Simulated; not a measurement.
Level of theory: DFT PBE, scalar-relativistic, plane waves, PAW. All cells share a 420 eV cutoff and Γ-centred k meshes spaced about 0.3 Å⁻¹ or finer (0.25 for metals, 2π included). Collinear spin in cells that started with moments and kept them past the coarse steps, no spin elsewhere.

Temperature and zero-point effects are left out. All come from trial cells, and lower structures may exist.

Task: Order these relaxed structures of Re₂Cl₃ by energy, lowest first, with the energy over the lowest of them.
A.

```xyz
5
Lattice="4.5398 0.0000 0.0000 0.0000 4.5398 0.0000 0.0000 0.0000 8.6422" Properties=species:S:1:pos:R:3 pbc="T T T"
Re    0.0000    0.0000    7.5917
Re    0.0000    0.0000    5.3645
Cl    2.2699    0.0000    4.6229
Cl    0.0000    2.2699    4.6229
Cl    0.0000    0.0000    1.2482
```

B.

```xyz
5
Lattice="4.7658 0.0000 0.0000 -2.3829 4.1273 0.0000 0.0000 0.0000 4.6559" Properties=species:S:1:pos:R:3 pbc="T T T"
Re    0.0000    2.7515    0.0000
Re    2.3829    1.3758    0.0000
Cl    0.0000    0.0000    0.0000
Cl    0.0000    2.7515    2.3279
Cl    2.3829    1.3758    2.3279
```

C.

```xyz
5
Lattice="4.8547 0.0000 0.0000 0.0000 5.1287 0.0000 0.0000 0.0000 7.7520" Properties=species:S:1:pos:R:3 pbc="T T T"
Re    0.0000    3.6691    0.0000
Re    0.0000    1.4596    0.0000
Cl    0.0000    0.0000    1.8726
Cl    0.0000    0.0000    5.8794
Cl    2.4273    2.5644    0.0000
```

Result: B (0 meV/atom), A (105 meV/atom), C (189 meV/atom). Forms: B P6/mmm, no spin; A P4mm, moments up to 1.4 μB; C Pmmm, no spin. Counting Cl atoms around Re (those within 1.25 times the shortest such distance or 1.15 times the sum of covalent radii; a plus sign parts nearer from farther groups; a slash parts the counts of unlike sites): B has Re 2+3; A has Re 1/4; C has Re 2+2. Even the lowest lies +0.47 eV/atom against the elements.

Weakly bound directions are ill-defined at this level, which has no dispersion term (P4mm, Pmmm), and this can change margins and order among such cells. Spin–orbit coupling, which can matter for Re, is left out. In P6/mmm, Pmmm an odd number of electrons in the primitive cell allows no gap without spin; a larger cell or a magnetic state could open one. Another magnetic order may lie lower. With atoms moved at random, P6/mmm came back. Without a clear test, and held by symmetry: P4mm and Pmmm. Some candidate types were left out of the draw beforehand, so a known form may be missing.

Time and hardware: 6 of the runs behind this (PBE cell relaxation; inputs of 5 atoms) took 39 s to 9.3 min of wall time each (median 4.8 min), on one thread of Intel Xeon at 2.5 GHz (Skylake/Cascade Lake). Launch command: `dft run input.yaml --threads 1 --pin off --max-ram 2560MiB --backend cpu --events-out ev --progress --plain --runs-dir out`. The hosts were shared, so the times are rough. The program was a development build.
